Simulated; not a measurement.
TlI: parities and Z2 indices (computed with an electronic-structure code)

Space group Pm-3m (No. 221), 2 atoms in the cell of the first input below: a = 4.198 Å, b = 4.198 Å, c = 4.198 Å, α = 90.00°, β = 90.00°, γ = 90.00°.

The cell was built from a prototype of a structure type listed for this compound, at its measured volume, taken without relaxation (pressure 0.7 GPa with this functional, without spin–orbit coupling). Functional: r2SCAN.

Input:

```yaml
crystal:
  lattice:
    - [4.1979998034, 0.0, 0.0]
    - [0.0, 4.1979998034, 0.0]
    - [0.0, 0.0, 4.1979998034]
  atoms:
    - { symbol: Tl, position: [0.0, 0.0, 0.0] }
    - { symbol: I, position: [0.5, 0.5, 0.5] }
basis:
  ecutwfc: 500
  ecutrho_ratio: 4
kpoints:
  mp_grid: { grid: [4, 4, 4] }
hamiltonian:
  xc: r2scan
scf:
  occupations: { method: gaussian, width: 0.05 }
output:
  forces: true
  stress: true
  eigenvalues: true
  populations: true
  topological_invariants: true
magnetization:
  noncollinear: true
  spin_orbit: true
```

```bash
dft run input.yaml --threads 4 --pin off --max-ram 9216MiB --backend cpu --events-out ev --progress --plain --runs-dir out
```

Time: 13 s on 4 threads of Arm Neoverse V2, with other jobs on the host, peak memory 0.97 GiB.

Without spin–orbit coupling the gap on a 8×8×8 mesh is 2.01 eV. With it, in a separate run (self-consistent on 6×6×6, bands on 12×12×12), a gap of 1.06 eV parts the filled from the empty bands (a gap on a mesh is an upper bound, as the edges may lie between its points, so gaps on unlike meshes don't measure the coupling's effect alone). The indices are those of the lowest 30 bands, and their direct separation from the next band is open.

Odd-parity bands among them at the eight time-reversal-invariant momenta (inversion centre at 0.000 0.000 0.000):

```csv
k,odd bands
0.0 0.0 0.0,6
0.0 0.0 0.5,12
0.0 0.5 0.0,12
0.0 0.5 0.5,6
0.5 0.0 0.0,12
0.5 0.0 0.5,6
0.5 0.5 0.0,6
0.5 0.5 0.5,12
```

**Question.** What are the Z2 indices by the rule of Fu and Kane?

**Answer.** Each Kramers pair counts once, so δ = (−1)^(odd bands / 2): −, +, +, −, +, −, −, +. The product of all eight gives ν0, the products over the planes k_i = 1/2 the weak indices: (0;000). The Wilson-loop planes give (0;000).

**Question.** The cell is scaled in volume by 0.96 and 1.05 with the atoms carried along. Do the indices change?

**Answer.** No.

```
volume ratio  pressure with spin–orbit coupling (GPa)  smallest direct separation sampled (eV)             at k  separation       Z2
        0.96                                      1.8                                    1.940  0.00 0.00 -0.50        open  (0;000)
        1.00                                      0.7                                    2.013  0.00 0.00 -0.50        open  (0;000)
        1.05                                     -0.3                                    2.086  0.00 0.00 -0.50        open  (0;000)
```

Caveats: Kohn–Sham gaps are too small; Z2 indices don't see topology that rests on crystal symmetry, and an even number of inversions cancels.

Cubic TlI is Z2-trivial at all three volumes, and the alternation between 6 and 12 odd bands is no sign of band inversion. It is what closed-shell Tl⁺ and I⁻ ions give with the inversion centre on Tl. Where the Bloch phase between equivalent iodine sites is +1, the filled iodine p states are odd; where it is −1, they become even and the iodine s and d states odd. The filled Tl s and d states stay even throughout. Strong spin–orbit coupling in the empty Tl p shell therefore doesn't suffice to exchange states of opposite parity across the gap.

The smallest sampled direct separation, 2.013 eV, lies well above the 1.06 eV gap, which suggests an indirect gap. The direct separation grows with volume, probably because weaker overlap lowers the antibonding Tl s–I p states at the valence edge. Compression thus narrows it, but remains far from closing it in the range sampled. The result doesn't carry over to the orthorhombic phase stable at ambient conditions.
